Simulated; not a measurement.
**ThCr2Si2-type ThPd₂Ge₂**

Computed with an electronic-structure code (plane waves, PAW, 420 eV cutoff): PBE, scalar-relativistic, no spin polarisation, 10×10×10 k-mesh, Gaussian smearing of 0.05 eV. The datasets are the program's generated set soft_2.

```yaml
crystal:
  lattice:
    - [-2.16825, 2.16825, 5.11458]
    - [2.16825, -2.16825, 5.11458]
    - [2.16825, 2.16825, -5.11458]
  atoms:
    - { symbol: Th, position: [0.00000, 0.00000, 0.00000] }
    - { symbol: Pd, position: [0.75000, 0.25000, 0.50000] }
    - { symbol: Pd, position: [0.25000, 0.75000, 0.50000] }
    - { symbol: Ge, position: [0.37903, 0.37903, 0.00000] }
    - { symbol: Ge, position: [0.62097, 0.62097, 0.00000] }
```

The start was a prototype's sites filled with these elements; the Crystallography Open Database holds the compound in this structure.

Cell and atoms are those of this level's equilibrium.

The cell has space group I4/mmm (read at 0.01 Å). In it the stress is -0.02, -0.02, 0.00, 0.00, 0.00, 0.00 GPa and the largest force component 0.008 eV/Å. Each change below starts from this cell, without further relaxation. Stress is in GPa, positive in compression, in the order xx, yy, zz, yz, xz, xy; energies are counted from the cell above and are free energies with the smearing's entropy, which match forces and stress in a metal.

What happens when atom 2 (Pd) is moved by 0.12 Å along y?

The energy changes by 46.0 meV per cell, and the force on it along the shift is -0.781 eV/Å (−F/u = 6.51 eV/Å²). Stress: 0.15, 0.61, 0.24, 1.21, 0.00, 0.00.
```tsv
atom	Fx (eV/Å)	Fy	Fz
Th1	0.000	0.060	-0.010
Pd2	0.000	-0.781	-0.120
Pd3	0.000	0.106	0.003
Ge4	0.000	0.680	0.095
Ge5	0.000	-0.066	0.032
```

What happens when atom 4 (Ge) is moved by 0.08 Å along z?

The energy changes by 36.3 meV per cell, and the force on it along the shift is -0.921 eV/Å (−F/u = 11.52 eV/Å²). Stress: -1.03, -1.03, 1.20, 0.00, 0.00, 0.00.
| atom | Fx (eV/Å) | Fy | Fz |
| --- | --- | --- | --- |
| Th1 | 0.000 | 0.000 | 0.080 |
| Pd2 | 0.000 | 0.000 | 0.139 |
| Pd3 | 0.000 | 0.000 | 0.139 |
| Ge4 | 0.000 | 0.000 | -0.921 |
| Ge5 | 0.000 | 0.000 | 0.563 |

A single strain component, atoms carried along, gave the stress 2.22, 0.75, 1.05, 0.00, 0.00, 0.00. Which component, and about how large?

An engineering strain of -1 % in xx; the energy changes by 6.5 meV per cell.

What stress follows from an engineering strain of -1 % in zz, atoms carried along?

0.99, 0.99, 2.07, 0.00, 0.00, 0.00 GPa; the energy changes by 6.1 meV per cell.
```
atom  Fx (eV/Å)     Fy      Fz
 Th1      0.000  0.000   0.000
 Pd2      0.000  0.000   0.000
 Pd3      0.000  0.000   0.000
 Ge4      0.000  0.000  -0.071
 Ge5      0.000  0.000   0.071
```
The change of the stress over the strain gives a clamped-atom stiffness of about 207 GPa for this component, a secant value that lies under the elastic constant in tension and over it in compression, by several per cent for each per cent of strain.
In a harmonic crystal the energy would rise by V(½Cε² − σ₀ε), with σ₀ the stress of the unstrained cell, = 6.2 meV, which matches.

All atoms and the cell are disturbed at random:
```xyz
5
Lattice="-2.1439 2.1535 5.1653 2.0976 -2.1516 5.1449 2.1747 2.1823 -5.1645" Properties=species:S:1:pos:R:3 pbc="T T T"
Th   -0.0782   -0.0552    0.2305
Pd    0.1262    2.1867    2.4945
Pd    2.1785   -0.0839    2.4335
Ge   -0.0483    0.0757    3.9526
Ge   -0.0962    0.0629    6.3448
```
Give the energy change, the stress and the forces.

562.3 meV per cell; stress 5.46, 3.85, 5.09, 0.91, -1.54, 0.04 GPa.
| atom | Fx (eV/Å) | Fy | Fz |
| --- | --- | --- | --- |
| Th1 | 0.187 | 0.633 | -1.511 |
| Pd2 | -1.243 | -0.084 | 1.152 |
| Pd3 | -0.295 | 1.199 | 1.112 |
| Ge4 | 0.247 | -0.319 | -0.722 |
| Ge5 | 1.104 | -1.429 | -0.030 |

All atoms and the cell are disturbed at random:
```
CELL_PARAMETERS angstrom
-2.23235 2.13614 5.14154
2.19256 -2.24390 5.17035
2.17040 2.18195 -5.18721
ATOMIC_POSITIONS crystal
Th 0.99385 0.99048 0.99155
Pd 0.76254 0.26701 0.50727
Pd 0.24062 0.74675 0.49574
Ge 0.37302 0.36276 0.99217
Ge 0.62998 0.63301 0.01327
```
Give the energy change, the stress and the forces.

149.4 meV per cell; stress -0.98, 3.68, -1.64, 2.08, 0.88, 1.06 GPa.
```
atom  Fx (eV/Å)      Fy      Fz
 Th1      0.133   0.111   0.265
 Pd2      0.084  -0.236  -0.610
 Pd3     -0.312   0.491   0.011
 Ge4      0.257   0.145   1.044
 Ge5     -0.162  -0.511  -0.709
```

These numbers lack spin–orbit coupling.

The restoring forces follow a covalent Pd–Ge network whose layers are joined by Ge–Ge pairs along c. Moving Ge towards its partner gives the stiffer response, 11.52 against 6.51 eV/Å² for the in-plane Pd shift, and the partner takes most of the recoil (0.563 eV/Å). This fits a direct σ bond between Ge p orbitals lying along the displacement, whereas the Pd–Ge bonds are oblique to it. The Pd shift likewise acts mainly on the Ge whose bonds it stretches and compresses, and hardly on the other, whose bonds it meets side-on. Th recoils little in both cases, which suggests a largely electropositive, less directional role, though opposing contributions from its many neighbours could also cancel.

The interlayer Ge–Ge link probably also explains why compression along c meets nearly the same axial stress as compression along a, 2.07 against 2.22 GPa: mechanically this is a three-dimensional framework, not a weakly bound layered solid. The single-atom curvatures don't establish dynamical stability, which depends on coupled motions throughout the Brillouin zone.

Run times: 7 timed runs behind this (PBE single point; inputs of 5 atoms) needed 7.6 to 62 s of wall time each (median 44 s), on 4 threads of Arm Neoverse V1. Launch command: `dft run input.yaml --threads 4 --pin off --max-ram 8192MiB --backend cpu --events-out ev --progress --plain --runs-dir out`. The hosts were shared with other jobs. The program was a development build.
